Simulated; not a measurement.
LiTaO₃ at a changed volume — quadrupolar parameters

The cell is an entry of the Crystallography Open Database (COD), relaxed with PBE at fixed cell and then changed (volume scaled by 0.98, ions relaxed).

```cif
data_LiTaO3
_symmetry_space_group_name_H-M 'R3c:H'
_symmetry_Int_Tables_number 161
_cell_length_a 5.1187
_cell_length_b 5.1187
_cell_length_c 13.6881
_cell_angle_alpha 90.000
_cell_angle_beta 90.000
_cell_angle_gamma 120.000
loop_
_atom_site_label
_atom_site_type_symbol
_atom_site_symmetry_multiplicity
_atom_site_Wyckoff_symbol
_atom_site_fract_x
_atom_site_fract_y
_atom_site_fract_z
Li Li 6 a 0.0000 0.0000 0.7119
Ta Ta 6 a 0.0000 0.0000 0.9949
O O 18 b 0.6780 0.7085 0.5925
```

One atom of each set is listed; the run and its k-mesh use a cell of 10 atoms with edges of 5.44, 5.44, 5.44 Å.

Method: Kohn–Sham DFT, PBE, plane waves and PAW, scalar-relativistic, 420 eV cutoff, Γ-centred 7×7×7 k-points, Fermi–Dirac smearing 0.02 eV.

Conventions: |V_zz| ≥ |V_yy| ≥ |V_xx|, η = (V_xx − V_yy)/V_zz, C_Q = eQV_zz/h. ν_Q = 3|C_Q|/[2I(2I − 1)].

Li-6: I = 1, Q = -0.8080 mb; Ta-181: I = 7/2, Q = 3170 mb; 17O: I = 5/2, Q = -25.58 mb. Quadrupole moments are those of Pyykkö's year-2017 table.

(1) Give the quadrupolar parameters of the distinct sites.

Answers

(1) 

```tsv
site	atoms	first shell	C_Q (MHz)	η	ν_Q (MHz)
Li	2	6 O at 2.00–2.27 Å	-0.002	0.00	0.003
Ta	2	6 O at 1.92–2.07 Å	419	0.00	30.0
O	6	2 Ta at 1.92–2.07 Å, 2 Li at 2.00–2.27 Å; also 1 Li at 3.29 Å	-1.23	0.77	0.184
```

An axis of threefold or higher order runs through Li and Ta, so V_zz lies along it and η is zero.

Without spin–orbit coupling the gradients at and beside Ta can be off by some per cent, at some sites by more. With these PAW files V_zz is typically within 2 to 3 % of all-electron values, but misses above 10 % occur on Li, Ta. At this changed cell the PBE pressure is 6 GPa.

The relaxation (3 steps) took 9.6 s of wall time (33 s of CPU time) and 0.61 GiB at its peak, on 4 threads of Intel Xeon 6975P-C (Granite Rapids) (x86_64; 16 cores open to the job, memory cap 8.0 GiB, no GPU), a shared host with a load of 0.6 a core.
